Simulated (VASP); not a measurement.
# Re (an interface model) in VASP: single point with PBE

Aim: the single point of Re (an interface model) with PBE.

Everything below comes from runs of VASP 6.6.1. Logs are shortened: lines on timing, memory, paths and dates and some standing lists are left out, and cuts for length are marked.

## 1. Starting point

The cell holds a interface, 8 atoms: a = 2.776 Å, b = 2.776 Å, c = 17.902 Å, α = 90.00°, β = 90.00°, γ = 120.00°.

The cell was built by a generator and needn't be a form met in nature.

## 2. Single point, PBE

File INCAR:

```
PREC = Accurate ; ENCUT = 520
EDIFF = 1E-6 ; ISMEAR = 1
SIGMA = 0.1 ; LREAL = F
LASPH = T ; NELM = 80
ALGO = Fast ; ISIF = 2
LWAVE = F ; LCHARG = F
GGA = PE ; NBANDS = 38
KPAR = 2
```

File KPOINTS:

```
regular mesh
0
Gamma
  19 19 5
```

File POSCAR:

```
Re
1.0
    2.7757631600      0.0000000000      0.0000000000
   -1.3878815800      2.4038813900      0.0000000000
    0.0000000000      0.0000000000     17.9016609400
Re
8
Direct
    0.0000000000      0.0000000000      0.0000000000
    0.3333330000      0.6666670000      0.1250000000
    0.0000000000      0.0000000000      0.2500000000
    0.3333330000      0.6666670000      0.3750000000
    0.6666670000      0.3333330000      0.5000000000
    0.3333330000      0.6666670000      0.6250000000
    0.6666670000      0.3333330000      0.7500000000
    0.3333330000      0.6666670000      0.8750000000
```

Potentials or basis: VASP PAW PBE potentials, release 64 (Re).

On the command line:

```console
$ cat potpaw_PBE.64/Re/POTCAR > POTCAR
$ mpirun -np 2 vasp_std > vasp.out
```

OUTCAR:

```text
PREC = Accurate
   ENCUT = 520
   EDIFF = 1E-6
   ISMEAR = 1
   LREAL = F
   LASPH = T
   NELM = 80
   ISIF = 2
   GGA = PE

 ion  position               nearest neighbor table
   1  0.000  0.000  0.000-   2 2.75   8 2.75   2 2.75   8 2.75   2 2.75   8 2.75
   2  0.333  0.667  0.125-   1 2.75   3 2.75   1 2.75   3 2.75   1 2.75   3 2.75
   3  0.000  0.000  0.250-   2 2.75   4 2.75   2 2.75   4 2.75   2 2.75   4 2.75
   4  0.333  0.667  0.375-   5 2.75   3 2.75   5 2.75   3 2.75   3 2.75   5 2.75
   5  0.667  0.333  0.500-   4 2.75   6 2.75   4 2.75   6 2.75   4 2.75   6 2.75
   6  0.333  0.667  0.625-   5 2.75   7 2.75   5 2.75   7 2.75   5 2.75   7 2.75
   7  0.667  0.333  0.750-   6 2.75   8 2.75   6 2.75   8 2.75   6 2.75   8 2.75
   8  0.333  0.667  0.875-   7 2.75   1 2.75   7 2.75   1 2.75   1 2.75   7 2.75

  LATTYP: Found a hexagonal cell.
 ALAT       =     2.7757631600
 C/A-ratio  =     6.4492753553

  Lattice vectors:

 A1 = (   2.7757631600,   0.0000000000,   0.0000000000)
 A2 = (  -1.3878815800,   2.4038813900,   0.0000000000)
 A3 = (   0.0000000000,   0.0000000000,  17.9016609400)

Analysis of symmetry for initial positions (statically):
=====================================================================
 Subroutine PRICEL returns:
 Original cell was already a primitive cell.

 Routine SETGRP: Setting up the symmetry group for a
 hexagonal supercell.

 Subroutine GETGRP returns: Found 24 space group operations
 (whereof  6 operations were pure point group operations)
 out of a pool of 24 trial point group operations.

The static configuration has the point symmetry C_3v.
 The point group associated with its full space group is D_6h.

Analysis of symmetry for dynamics (positions and initial velocities):
=====================================================================
 Subroutine PRICEL returns:
 Original cell was already a primitive cell.

 Routine SETGRP: Setting up the symmetry group for a
 hexagonal supercell.

 Subroutine GETGRP returns: Found 24 space group operations
 (whereof  6 operations were pure point group operations)
 out of a pool of 24 trial point group operations.

The dynamic configuration has the point symmetry C_3v.
 The point group associated with its full space group is D_6h.

 Subroutine INISYM returns: Found 24 space group operations
 (whereof  6 operations are pure point group operations),
 and found     1 'primitive' translations

----------------------------------------------------------------------------------------

                                     Primitive cell

  volume of cell :     119.4507

  direct lattice vectors                    reciprocal lattice vectors
     2.775763160  0.000000000  0.000000000     0.360261284  0.207996951  0.000000000
    -1.387881580  2.403881390  0.000000000     0.000000000  0.415993902  0.000000000
     0.000000000  0.000000000 17.901660940     0.000000000  0.000000000  0.055860738

  length of vectors
     2.775763160  2.775763141 17.901660940     0.415993899  0.415993902  0.055860738

  position of ions in fractional coordinates (direct lattice)
     0.000000000  0.000000000  0.000000000
     0.333333000  0.666667000  0.125000000
     0.000000000  0.000000000  0.250000000
     0.333333000  0.666667000  0.375000000
     0.666667000  0.333333000  0.500000000
     0.333333000  0.666667000  0.625000000
     0.666667000  0.333333000  0.750000000
     0.333333000  0.666667000  0.875000000

  ion indices of the primitive-cell ions
   primitive index   ion index
                 1           1
                 2           2
                 3           3
                 4           4
                 5           5
                 6           6
                 7           7
                 8           8

----------------------------------------------------------------------------------------

 KPOINTS: regular mesh

Automatic generation of k-mesh.
 Grid dimensions read from file:
 generate k-points for:   19   19    5

 Generating k-lattice:

  Cartesian coordinates                     Fractional coordinates (reciprocal lattice)
     0.018961120  0.010947208  0.000000000     0.052631579  0.000000000  0.000000000
     0.000000000  0.021894416  0.000000000     0.000000000  0.052631579  0.000000000
     0.000000000  0.000000000  0.011172148     0.000000000  0.000000000  0.200000000

  Length of vectors
     0.021894416  0.021894416  0.011172148

  Shift w.r.t. Gamma in fractional coordinates (k-lattice)
     0.000000000  0.000000000  0.000000000

 Subroutine IBZKPT returns following result:
 ===========================================

 Found    120 irreducible k-points:

 Following reciprocal coordinates:
            Coordinates               Weight
  0.000000  0.000000  0.000000      1.000000
  0.052632  0.000000  0.000000      6.000000
  0.105263  0.000000  0.000000      6.000000
  0.157895  0.000000  0.000000      6.000000
  0.210526  0.000000  0.000000      6.000000
  0.263158  0.000000  0.000000      6.000000
[... 16 lines left out ...]
  0.263158  0.105263  0.000000     12.000000
  0.315789  0.105263  0.000000     12.000000
 [... further k-points ...]
   k-points           NKPTS =    120   k-points in BZ     NKDIM =    120   number of bands    NBANDS=     38
   number of dos      NEDOS =    301   number of ions     NIONS =      8
   total plane-waves  NPLWV =  80640
   dimension x,y,z NGX =    24 NGY =   24 NGZ =  140
   dimension x,y,z NGXF=    48 NGYF=   48 NGZF=  280
   ions per type =               8
   NGX,Y,Z   is equivalent  to a cutoff of  14.37, 14.37, 13.00 a.u.
   NGXF,Y,Z  is equivalent  to a cutoff of  28.75, 28.75, 26.00 a.u.
 SYSTEM =  unknown system
   PREC   = accura    normal or accurate (medium, high low for compatibility)
   ISTART =      0    job   : 0-new  1-cont  2-samecut
   ICHARG =      2    charge: 1-file 2-atom 10-const
   ISPIN  =      1    spin polarized calculation?
   LNONCOLLINEAR =      F non collinear calculations
   LSORBIT =      F    spin-orbit coupling
   LASPH  =      T    aspherical Exc in radial PAW
   ENCUT  =  520.0 eV  38.22 Ry    6.18 a.u.   5.16  5.16 33.29*2*pi/ulx,y,z
   NELM   =     80;   NELMIN=  2; NELMDL= -5     # of ELM steps
   EDIFF  = 0.1E-05   stopping-criterion for ELM
   LREAL  =      F    real-space projection
   EDIFFG = 0.1E-04   stopping-criterion for IOM
   NSW    =      0    number of steps for IOM
   IBRION =     -1    ionic relax: 0-MD 1-quasi-New 2-CG
   NFREE  =      0    steps in history (QN), initial steepest desc. (CG)
   ISIF   =      2    stress and relaxation
   ISYM   =      2    0-nonsym 1-usesym 2-fastsym
   POTIM  = 0.5000    time-step for ionic-motion
   TEBEG  =    0.0;   TEEND  =   0.0 temperature during run
   PSTRESS=    0.0 pullay stress
   NELECT =      56.0000    total number of electrons
   NUPDOWN=      -1.0000    fix difference up-down
   EMIN   =  10.00;   EMAX   =-10.00  energy-range for DOS
   EFERMI =   0.00;   METHOD = LEGACY
   ISMEAR =     1;   SIGMA  =   0.10  broadening in eV -4-tet -1-fermi 0-gaus
   EFERMI_NEDOS =   21; number of points for ismear=-14 and -15
   IALGO  =     68    algorithm
   IMIX   =      4    mixing-type and parameters
     AMIX     =   0.40;   BMIX     =  1.00
     AMIX_MAG =   1.60;   BMIX_MAG =  1.00
  volume/ion in A,a.u.               =      14.93       100.76
  Fermi-wavevector in a.u.,A,eV,Ry     =   1.271768  2.403293 22.005982  1.617394
  Thomas-Fermi vector in A             =   2.404683
   LORBIT       =      0    0 simple, 1 ext, 2 COOP (PROOUT), +10 PAW based schemes
   GGA     = PE    functional components
   LHFCALC =     F    Hartree Fock is set to
   AEXX    =    0.0000 exact exchange contribution
   IVDW    =     0    specifies the selected vdW correction
   LEPSILON=     F    determine dielectric tensor
   LRPA    =     F    only Hartree local field effects (RPA)
 non-spin polarized calculation
 RMM-DIIS sequential band-by-band and
 Methfessel and Paxton  Order N= 1 SIGMA  =   0.10
  energy-cutoff  :      520.00
  volume of cell :      119.45
 maximum number of plane-waves:      3240
 NGX is ok and might be reduce to    24
   NGX = 11   NGY = 11   NGZ = 67

 number of electron      55.9999998 magnetization

 Free energy of the ion-electron system (eV)
  ---------------------------------------------------
  ext. energy  EPLUGINS =         0.00000000
  ---------------------------------------------------
  free energy    TOTEN  =       -99.37550885 eV

  energy without entropy =      -99.37690610  energy(sigma->0) =      -99.37597460

 E-fermi :   7.7562     XC(G=0): -13.6495

 val. band max:        7.7538020471   @ k =   0.4737   0.0526   0.2000
 cond. band min:       7.7642745435   @ k =   0.3158   0.2632   0.0000
 fundamental gap:      0.0104724964
 Fermi energy:         7.7561561603

 k-point     1 :       0.0000    0.0000    0.0000
  band No.  band energies     occupation
      1      -2.0607      2.00000
      2      -1.3851      2.00000
      3      -1.3221      2.00000
      4       0.2495      2.00000
      5       0.2900      2.00000
      6       1.1417      2.00000
[... 30 lines left out ...]
     37       9.2394     -0.00000
     38      10.3601      0.00000

 k-point     2 :       0.0526    0.0000    0.0000
  band No.  band energies     occupation
      1      -1.9487      2.00000
      2      -1.2786      2.00000
      3      -1.2158      2.00000
      4       0.3547      2.00000
      5       0.3947      2.00000
      6       1.2547      2.00000
[... 30 lines left out ...]
     37       8.9627     -0.00000
     38      10.0017      0.00000

 k-point     3 :       0.1053    0.0000    0.0000
  band No.  band energies     occupation
      1      -1.6213      2.00000
      2      -0.9700      2.00000
      3      -0.9077      2.00000
      4       0.6530      2.00000
      5       0.6913      2.00000
      6       1.5784      2.00000
[... 30 lines left out ...]
     37       9.8530      0.00000
     38       9.9421      0.00000

 k-point     4 :       0.1579    0.0000    0.0000
  band No.  band energies     occupation
      1      -1.1045      2.00000
      2      -0.4941      2.00000
      3      -0.4329      2.00000
      4       1.0835      2.00000
      5       1.1180      2.00000
      6       2.0370      2.00000
[... 30 lines left out ...]
     37       8.7347     -0.00000
     38       8.7362     -0.00000
[... 703 lines left out ...]
      4       2.0018      2.00000
      5       2.0284      2.00000
      6       2.9281      2.00000
[... 30 lines left out ...]
     37       9.6339     -0.00000
     38       9.9898      0.00000

 k-point    23 :       0.2632    0.1053    0.0000
  band No.  band energies     occupation
      1       1.2338      2.00000
      2       1.3739      2.00000
      3       1.4751      2.00000
      4       2.0224      2.00000
      5       2.0984      2.00000
      6       2.7652      2.00000
[... 30 lines left out ...]
     37      10.8735      0.00000
     38      11.2169      0.00000

 k-point    24 :       0.3158    0.1053    0.0000
  band No.  band energies     occupation
      1       1.5601      2.00000
      2       1.5926      2.00000
      3       1.8443      2.00000
      4       1.9557      2.00000
      5       2.0928      2.00000
      6       2.5240      2.00000
[... 30 lines left out ...]
     37      11.4695      0.00000
     38      11.8267      0.00000

 [... further k-points ...]

------------------------ aborting loop because EDIFF is reached ----------------------------------------

  FORCE on cell =-STRESS in cart. coord.  units (eV):
  Direction    XX          YY          ZZ          XY          YZ          ZX
  --------------------------------------------------------------------------------------
  -------------------------------------------------------------------------------------
  Total       -0.1494623     -0.1494623      0.0657804      0.0000000     -0.0000000      0.0000000
  in kB       -2.0047184     -2.0047184      0.8823041      0.0000000     -0.0000000      0.0000000
  external PRESSURE =      -1.0423776 kB  Pullay stress =       0.0000000 kB

 VOLUME and BASIS-vectors are now :
 -----------------------------------------------------------------------------
  energy-cutoff  :      520.00
  volume of cell :      119.45
      direct lattice vectors                 reciprocal lattice vectors
     2.775763160  0.000000000  0.000000000     0.360261284  0.207996951  0.000000000
    -1.387881580  2.403881390  0.000000000     0.000000000  0.415993902  0.000000000
     0.000000000  0.000000000 17.901660940     0.000000000  0.000000000  0.055860738

 POSITION                                       TOTAL-FORCE (eV/Angst)
 -----------------------------------------------------------------------------------
      0.00000      0.00000      0.00000        -0.000000      0.000000      0.005751
     -0.00000      1.60259      2.23771        -0.000000      0.000000     -0.000000
      0.00000      0.00000      4.47542        -0.000000      0.000000     -0.005751
     -0.00000      1.60259      6.71312        -0.000000     -0.000000     -0.000000
      1.38788      0.80129      8.95083         0.000000     -0.000000      0.005751
     -0.00000      1.60259     11.18854         0.000000     -0.000000     -0.000000
      1.38788      0.80129     13.42625         0.000000     -0.000000     -0.005751
     -0.00000      1.60259     15.66395         0.000000     -0.000000     -0.000000
 -----------------------------------------------------------------------------------
    total drift:                                0.000086     -0.000050      0.000000

  FREE ENERGIE OF THE ION-ELECTRON SYSTEM (eV)
  ---------------------------------------------------
  free  energy   TOTEN  =       -99.3755088466 eV

  energy  without entropy=      -99.3769060972  energy(sigma->0) =      -99.37597460
```

Wall time 16 min (2 MPI ranks of Intel Xeon Platinum 8488C (Sapphire Rapids), shared host); peak memory 0.53 GiB.

Results:

* Free energy: -99.3755 eV
* Pressure: -0.1 GPa
* Largest force: 0.006 eV/Å
* Band gap on the k mesh: none (metal or under the smearing width)

Forces on the atoms (eV/Å):
```
Re   0.000  0.000  0.006
Re   0.000  0.000  0.000
Re   0.000  0.000 -0.006
Re   0.000  0.000  0.000
Re   0.000  0.000  0.006
Re   0.000  0.000  0.000
Re   0.000  0.000 -0.006
Re   0.000  0.000  0.000
```
